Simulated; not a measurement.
Structures of CuHg₃: which is lowest?

Plane-wave DFT with scalar-relativistic PAW potentials, cutoff 420 eV, Γ-centred meshes chosen by cell and gap, Gaussian smearing with energies taken to zero width. Every cell was relaxed (cell and atoms) in a run of its own, within the symmetry of its start. Functional: PBE.

Relaxed structures (starts from databases or built by putting these elements on another compound's sites):
A. Pm-3n, 8 atoms in the computed cell, a = 5.564 Å; sites (symmetry × multiplicity) Cu m-3. × 2, Hg -4m.2 × 6; start: built
B. Cmc2_1, 8 atoms in the computed cell, a = 8.324 Å, b = 6.478 Å, c = 6.654 Å; sites (symmetry × multiplicity) Cu m.. × 4, Hg 1 × 8 + m.. × 4; start: built

Task: Rank them by energy. Could pressure change the order?

Result:
```tsv
structure	group	E − E(lowest) (meV/atom)	V (Å³/atom)	gap on mesh (eV)
B	Cmc2_1	0.0	22.42	0.00
A	Pm-3n	114	21.54	0.00
```

B is lowest, 114 meV/atom under A. A is denser by 0.89 Å³/atom, so pressure favours it: ΔE/ΔV, with ΔE in eV and 1 eV/Å³ = 160.2 GPa, gives about 21 GPa for equal enthalpy if both cells were rigid; at such pressures compression changes ΔV much, so this is a scale only. Other structures may lie lower than all of these, and vibrations aren't counted.

Spin-orbit coupling is left out, which matters for the bands of heavy elements.

Time and hardware: of two timed runs behind this (PBE cell relaxation; inputs of 8 atoms), the shorter needed 60 s of wall time and the longer 7 min, on one thread of Intel Xeon 6975P-C (Granite Rapids). Launch command: `dft run input.yaml --threads 1 --pin off --max-ram 2560MiB --backend cpu --events-out ev --progress --plain --runs-dir out`. The hosts were shared, so the times are rough. The program was a development build.
